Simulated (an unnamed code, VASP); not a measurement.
Co in VASP and in the unnamed code

```xyz
2
Lattice="2.4252 0.0000 0.0000 -1.2126 2.1003 0.0000 0.0000 0.0000 3.9072" Properties=species:S:1:pos:R:3 pbc="T T T"
Co    0.0000    1.4002    0.9768
Co    1.2126    0.7001    2.9304
```

Alike in both runs: task single point; functional PBE; k mesh 24 × 24 × 13; occupations fermi-dirac, width 0.1 eV; no spin polarisation.

|  | VASP | unnamed code |
| --- | --- | --- |
| version | VASP 6.6.1 | unnamed code |
| potentials or method | VASP PAW PBE potentials, release 64 (Co) | plane waves (420 eV) with PAW, scalar-relativistic |
| plane-wave cutoff (eV) | 520 | 420 |
| valence electrons in the cell | 18 | 34 |

```tsv
	VASP	unnamed code	unnamed code less VASP
pressure (GPa)	10.5	11.2	+0.71
largest component of the traceless stress (GPa)	0.11	0.18	+0.069
```

With one functional, cell and mesh, what is left measures potentials, basis and numerics. The two sets of potentials don't hold the same shells in valence.

Caveats: the run has no spin polarisation. Spin polarisation is off, so any magnetic state and its effect on volume and gap are missing.
